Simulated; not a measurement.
Level of theory: DFT PBE, scalar-relativistic, plane waves, PAW. All cells share a 420 eV cutoff and Γ-centred k meshes spaced at most about 0.3 Å⁻¹ (about 0.25 or finer for metals, 2π included). Spin is collinear.

These are static total energies at zero pressure.

Question: Order these relaxed structures of V3MoSe8 by energy, lowest first, with the energy over the lowest of them.
A.
(parallel moments up to 0.6 μB)
```cif
data_structure
_symmetry_space_group_name_H-M 'P-3m1'
_symmetry_Int_Tables_number 164
_cell_length_a 3.3347
_cell_length_b 3.3347
_cell_length_c 28.2620
_cell_angle_alpha 90.000
_cell_angle_beta 90.000
_cell_angle_gamma 120.000
_cell_volume 272.17
loop_
_atom_site_label
_atom_site_type_symbol
_atom_site_symmetry_multiplicity
_atom_site_Wyckoff_symbol
_atom_site_fract_x
_atom_site_fract_y
_atom_site_fract_z
_atom_site_occupancy
V1 V 2 c 0.00000 0.00000 0.75109 1
V2 V 1 a 0.00000 0.00000 0.00000 1
Mo1 Mo 1 b 0.00000 0.00000 0.50000 1
Se1 Se 2 d 0.33333 0.66667 0.80695 1
Se2 Se 2 d 0.33333 0.66667 0.05588 1
Se3 Se 2 d 0.33333 0.66667 0.30480 1
Se4 Se 2 d 0.33333 0.66667 0.55996 1
```

B.
(opposed moments near 0.9 μB)
```cif
data_structure
_symmetry_space_group_name_H-M 'P-6m2'
_symmetry_Int_Tables_number 187
_cell_length_a 3.3349
_cell_length_b 3.3349
_cell_length_c 29.6109
_cell_angle_alpha 90.000
_cell_angle_beta 90.000
_cell_angle_gamma 120.000
_cell_volume 285.20
loop_
_atom_site_label
_atom_site_type_symbol
_atom_site_symmetry_multiplicity
_atom_site_Wyckoff_symbol
_atom_site_fract_x
_atom_site_fract_y
_atom_site_fract_z
_atom_site_occupancy
V1 V 1 b 0.00000 0.00000 0.50000 1
V2 V 2 g 0.00000 0.00000 0.25362 1
Mo1 Mo 1 a 0.00000 0.00000 0.00000 1
Se1 Se 2 h 0.33333 0.66667 0.05619 1
Se2 Se 2 h 0.33333 0.66667 0.55401 1
Se3 Se 2 i 0.66667 0.33333 0.19959 1
Se4 Se 2 i 0.66667 0.33333 0.69238 1
```

Answer: B (0 meV/atom), A (71 meV/atom). Forms: B P-6m2; A P-3m1. Counting Se atoms around Mo and V (those within 1.25 times the shortest such distance or 1.15 times the sum of covalent radii, 1.27 where that leaves under three): B has V 6, Mo 6; A has V 6, Mo 6. Both come from invented guesses. Shaken at random and relaxed again, A came back.

Weakly bound directions are ill-defined at this level, which has no dispersion term (P-6m2, P-3m1), and this can change margins and order among such cells. No Hubbard U is applied to the 3d shell of V. Another magnetic order may lie lower. Cells without such a test can be saddle points. Some types were kept out of the candidates beforehand, so the set may lack a known form.
